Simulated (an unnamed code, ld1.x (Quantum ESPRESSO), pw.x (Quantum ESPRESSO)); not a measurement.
## zirconium: does the RRKJ potential hold in the solid?

ld1.x (Quantum ESPRESSO) 7.5 input, shortened:

```
&input
   title='Zr', zed=40., rel=1, dft='PBE', iswitch=3,
   config='[Kr] 4d2 5s0 5p0'
 /
 &inputp
   pseudotype=2, tm=.false., rho0=0.01, lloc=0,
   nlcc=.true., rcore=1.05
 /
3
5P  2  1   0.00   0.00  2.90  2.90  0.0
4D  3  2   2.00   0.00  2.70  2.70  0.0
5S  1  0   0.00   0.00  2.30  2.30  0.0
 &test
   configts(1)='4d2 5s0 5p0'
 /
```

Atomic tests: cutoffs needed: 18 Ry and 25 Ry (the cutoffs (Ry, on a coarse ladder) from which the occupation-weighted sum of valence levels, in a spherical-Bessel basis at the reference potential, stays within 10 and 1 mRy of its value at 400 Ry); ghost test: no extra level below or beside the all-electron valence levels (p, d, s, f tested) (spherical-Bessel basis up to 400 Ry, 20 bohr box); largest excitation error: -189 meV (all-electron minus pseudo) for 4d1 5s0 5p0, out of 7 test configurations.

Crystal test: bcc Zr in pw.x 7.5, no spin, 13³ k-points, Fermi–Dirac smearing 0.01 Ry, cutoffs 50/200 Ry. The reference is all-electron LAPW (unnamed code) with the same functional, mesh and smearing; V0 and B0 come from Birch–Murnaghan fits to the pressures at five volumes. Errors are pseudo minus all-electron; Δ is the rms difference of the E(V) curves that follow from these fits, minima aligned, over ±6 % about the mean V0. Mesh and smearing are coarse, so the numbers serve the comparison and aren't converged zero-temperature values; the lattice is a test structure that the element need not adopt.

| V (Å³/atom) | P all-electron (GPa) | P pseudo (GPa) |
| --- | --- | --- |
| 21.920 | 4.41 | 9.38 |
| 22.497 | 1.91 | 6.33 |
| 23.074 | -0.34 | 3.60 |
| 23.651 | -2.37 | 1.14 |
| 24.228 | -4.19 | -1.08 |

All-electron: a0 = 3.582 Å (V0 = 22.98 Å³/atom), B0 = 86.4 GPa.

Pseudopotential: mean pressure error (GPa): +3.99; a0 (Å): 3.631; a0 error (%): +1.37; B0 error (%): +6.1; Δ (meV/atom): 18.8. This is a poor potential for the solid.

Q: At the middle volume, how do free energy and pressure move when the wave cutoff is lowered (ecutrho kept at four times it)?

A:

| cutoff (Ry) | shift of F (meV/atom) | shift of P (GPa) |
| --- | --- | --- |
| 22 | +32.8 | -1.00 |
| 30 | +9.5 | -0.02 |
| 40 | +2.2 | -0.04 |

Input at the middle volume:

```
&control
  calculation='scf', prefix='x', pseudo_dir='./', outdir='./tmp', tstress=.true., disk_io='none'
/
&system
  ibrav=0, nat=1, ntyp=1, ecutwfc=50, ecutrho=200, nbnd=9,
  occupations='smearing', smearing='fd', degauss=0.01
/
&electrons
  conv_thr=1e-09, mixing_beta=0.4, electron_maxstep=70
/
ATOMIC_SPECIES
Zr 1.0 Zr.UPF
CELL_PARAMETERS angstrom
  -1.79344322 1.79344322 1.79344322
  1.79344322 -1.79344322 1.79344322
  1.79344322 1.79344322 -1.79344322
ATOMIC_POSITIONS crystal
Zr 0.0000 0.0000 0.0000
K_POINTS automatic
13 13 13 0 0 0
```

```bash
pw.x < Zr.scf.in > Zr.scf.out
```

Lines of the output:

```
Message from routine setup:
     using ibrav=0 with symmetry is DISCOURAGED, use correct ibrav instead
     lattice parameter (alat)  =       5.8701  a.u.
     unit-cell volume          =     155.7111 (a.u.)^3
     number of electrons       =         4.00
     number of Kohn-Sham states=            9
     kinetic-energy cutoff     =      50.0000  Ry
     charge density cutoff     =     200.0000  Ry
     scf convergence threshold =      1.0E-09
     Exchange-correlation= PBE
     number of k points=    84  Fermi-Dirac smearing, width (Ry)=  0.0100
     iteration #  1     ecut=    50.00 Ry     beta= 0.40
     total energy              =     -19.79055746 Ry
     estimated scf accuracy    <       0.65999250 Ry
     iteration #  2     ecut=    50.00 Ry     beta= 0.40
     total energy              =     -19.69766145 Ry
     estimated scf accuracy    <       0.17008452 Ry
     iteration #  3     ecut=    50.00 Ry     beta= 0.40
     total energy              =     -19.73092450 Ry
     estimated scf accuracy    <       0.00581263 Ry
     iteration #  4     ecut=    50.00 Ry     beta= 0.40
     total energy              =     -19.73110157 Ry
     estimated scf accuracy    <       0.00511060 Ry
     iteration #  5     ecut=    50.00 Ry     beta= 0.40
     total energy              =     -19.72867198 Ry
     estimated scf accuracy    <       0.00393711 Ry
     iteration #  6     ecut=    50.00 Ry     beta= 0.40
     total energy              =     -19.72990011 Ry
     estimated scf accuracy    <       0.00096043 Ry
     iteration #  7     ecut=    50.00 Ry     beta= 0.40
     total energy              =     -19.72997316 Ry
     estimated scf accuracy    <       0.00103347 Ry
     iteration #  8     ecut=    50.00 Ry     beta= 0.40
     negative rho (up, down):  1.161E-05 0.000E+00
     total energy              =     -19.72921372 Ry
     estimated scf accuracy    <       0.00122673 Ry
     [... 6 iterations left out ...]
     iteration # 15     ecut=    50.00 Ry     beta= 0.40
     total energy              =     -19.72945507 Ry
     estimated scf accuracy    <       0.00000040 Ry
     iteration # 16     ecut=    50.00 Ry     beta= 0.40
     total energy              =     -19.72945511 Ry
     estimated scf accuracy    <          1.2E-09 Ry
     iteration # 17     ecut=    50.00 Ry     beta= 0.40
     total energy              =     -19.72945512 Ry
     estimated scf accuracy    <          2.1E-09 Ry
     iteration # 18     ecut=    50.00 Ry     beta= 0.40
     total energy              =     -19.72945512 Ry
     estimated scf accuracy    <          9.4E-09 Ry
     iteration # 19     ecut=    50.00 Ry     beta= 0.40
     total energy              =     -19.72945512 Ry
     estimated scf accuracy    <       0.00000002 Ry
     iteration # 20     ecut=    50.00 Ry     beta= 0.40
     total energy              =     -19.72945511 Ry
     estimated scf accuracy    <       0.00000002 Ry
     iteration # 21     ecut=    50.00 Ry     beta= 0.40
     total energy              =     -19.72945511 Ry
     estimated scf accuracy    <          1.5E-09 Ry
     iteration # 22     ecut=    50.00 Ry     beta= 0.40
     the Fermi energy is     8.1560 ev
!    total energy              =     -19.72945511 Ry
     estimated scf accuracy    <          1.3E-10 Ry
     smearing contrib. (-TS)   =      -0.00863815 Ry
     The total energy is F=E-TS. E is the sum of the following terms:
     one-electron contribution =       5.45056895 Ry
     hartree contribution      =       0.02437422 Ry
     xc contribution           =     -16.60535972 Ry
     ewald contribution        =      -8.59040042 Ry
     convergence has been achieved in  22 iterations
          total   stress  (Ry/bohr**3)                   (kbar)     P=       35.95
     Message from routine punch:
     Nothing written, as per user request (disk_io='none')
```

The run at the middle volume (84 k-points, 22 iterations) took about 22 s on one core of a shared host (Neoverse-V1, 32 threads, 247 GiB, load 18).
